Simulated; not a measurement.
**A decomposition energy, worked out: InGaP2**

Level of theory: DFT PBE, scalar-relativistic, plane waves, PAW. Settings: cutoff 420 eV, Γ-centred meshes spaced at most about 0.3 Å⁻¹ (2π included), Gaussian smearing. No spin polarisation.

Formation energies are uncorrected and refer to the elements' standard structures at the same level. The references include black phosphorus.

These are static total energies at zero pressure. The reference form of P is held partly by dispersion forces, which this level lacks.

A trial structure of InGaP2 (reached from: In and Ga ordered on zinc blende sites; relaxed: space group P-4m2 (No. 115), a = 4.042 Å, c = 5.766 Å) has a formation energy of -0.313 eV/atom. At its composition the lowest mixture among the elements and 6 reference phases computed alike (others may be missing) consists of these:

```
      phase             source  ΔE_f (eV/atom)
GaP (F-43m)  Materials Project          -0.432
InP (F-43m)  Materials Project          -0.245
```

Q: Write the balanced decomposition and find its energy per atom, per formula unit and per mole of formula units.

A: Balancing In, Ga and P gives InGaP2 → GaP + InP. The left side holds 4 atoms, and the products take 2/4 (GaP) and 2/4 (InP) of them. The mixture therefore lies at 2/4 × (-0.432) + 2/4 × (-0.245) = -0.339 eV/atom. The reaction energy is -0.339 − (-0.313) = -0.026 eV/atom. Times 4 atoms that is -0.104 eV per InGaP2, and times 96.485 it is -10 kJ per mole of InGaP2. Decomposition is downhill, so the trial structure is unstable against this mixture. A margin this small is within the errors of the functional.
